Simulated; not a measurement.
# MgPtS₃ (R-3) at 2 levels of theory

One geometry, relaxed with PBE; plane waves with PAW potentials, scalar-relativistic. No spin polarisation. Gaps are the least over mesh and band path; pressure is positive in compression.

```
Mg Pt S
1.0
     3.11581    1.79891    6.14914
    -3.11581    1.79891    6.14914
     0.00000   -3.59782    6.14914
Mg Pt S
2 2 6
Direct
  0.50000 0.50000 0.50000
  0.00000 0.00000 0.00000
  0.32699 0.32699 0.32699
  0.67301 0.67301 0.67301
  0.58583 0.91261 0.28874
  0.28874 0.58583 0.91261
  0.91261 0.28874 0.58583
  0.41417 0.08739 0.71126
  0.71126 0.41417 0.08739
  0.08739 0.71126 0.41417
```

| level | cutoff (eV) | k mesh | gap (eV) | pressure (GPa) |
| --- | --- | --- | --- | --- |
| PBE | 420 | 6×6×6 | 1.65 | 0.0 |

Q: What comes out on the same cell with r2SCAN?

A:
```csv
level,cutoff (eV),k mesh,gap (eV),pressure (GPa)
r2SCAN,500,6×6×6,1.87,-1.8
```

Spin-orbit coupling matters for the bands of heavy elements and is left out.

The structure comes from a generated guess; another structure or a mixture of phases may lie lower.

Time and hardware: 4 of the runs behind this (inputs of 10 atoms) took 20 s to 6.5 min of wall time each, on one thread of Intel Xeon Platinum 8175M (Skylake/Cascade Lake). The hosts were shared with other jobs. The program was a development build.
